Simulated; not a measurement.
Method: DFT PBE, scalar-relativistic, plane waves, PAW. All cells share a 420 eV cutoff and Γ-centred k meshes spaced about 0.3 Å⁻¹ or finer (0.25 for metals, 2π included). No spin polarisation in the final relaxations.

These are static total energies at zero pressure. All come from trial cells, and lower structures may exist.

Problem. Which of these relaxed structures of TiTe₂As₅ is the lowest in energy?
A.

```cif
data_structure
_symmetry_space_group_name_H-M 'P-3m1'
_symmetry_Int_Tables_number 164
_cell_length_a 3.7408
_cell_length_b 3.7408
_cell_length_c 33.4333
_cell_angle_alpha 90.000
_cell_angle_beta 90.000
_cell_angle_gamma 120.000
_cell_volume 405.18
loop_
_atom_site_label
_atom_site_type_symbol
_atom_site_symmetry_multiplicity
_atom_site_Wyckoff_symbol
_atom_site_fract_x
_atom_site_fract_y
_atom_site_fract_z
_atom_site_occupancy
Ti1 Ti 2 d 0.33333 0.66667 0.28219 1
Te1 Te 2 c 0.00000 0.00000 0.23002 1
Te2 Te 2 d 0.66667 0.33333 0.33418 1
As1 As 2 c 0.00000 0.00000 0.57669 1
As2 As 2 d 0.66667 0.33333 0.53700 1
As3 As 2 c 0.00000 0.00000 0.90549 1
As4 As 2 d 0.33333 0.66667 0.86553 1
As5 As 2 d 0.33333 0.66667 0.01977 1
```

B.

```cif
data_structure
_symmetry_space_group_name_H-M 'R-3m:H'
_symmetry_Int_Tables_number 166
_cell_length_a 3.6820
_cell_length_b 3.6820
_cell_length_c 48.2951
_cell_angle_alpha 90.000
_cell_angle_beta 90.000
_cell_angle_gamma 120.000
_cell_volume 567.02
loop_
_atom_site_label
_atom_site_type_symbol
_atom_site_symmetry_multiplicity
_atom_site_Wyckoff_symbol
_atom_site_fract_x
_atom_site_fract_y
_atom_site_fract_z
_atom_site_occupancy
Ti1 Ti 3 a 0.00000 0.00000 0.00000 1
Te1 Te 6 c 0.66667 0.33333 0.96339 1
As1 As 6 c 0.33333 0.66667 0.79459 1
As2 As 3 b 0.66667 0.33333 0.83333 1
As3 As 6 c 0.00000 0.00000 0.76416 1
```

Solution. A. It has space group P-3m1 (No. 164); the next, B, with space group R-3m (No. 166), lies 161 meV/atom higher. Counting As or Te atoms around Ti (for each partner element, those within 1.25 times its shortest distance or 1.15 times the sum of covalent radii, where it is the nearest in units of that sum or under 1.3), the lowest and the next both have Ti 6. The lowest and the next both hold As–As nets.

Weakly bound directions are ill-defined at this level, which has no dispersion term (P-3m1, R-3m), and this can change margins and order among such cells. Spin–orbit coupling, which can matter for Te, is left out. Cells relaxed within their symmetry can be saddle points. Some structure types and database cells were kept out of the candidates from the start, so a known form may be missing.

Time and hardware: 4 of the runs behind this (PBE cell relaxation; inputs of 8 to 16 atoms) took 1.8 to 19 min of wall time each, on one thread of Arm Neoverse V1. Launch command: `dft run input.yaml --threads 1 --pin off --max-ram 2560MiB --backend cpu --events-out ev --progress --plain --runs-dir out`. The hosts were shared with other jobs. The program was a development build.
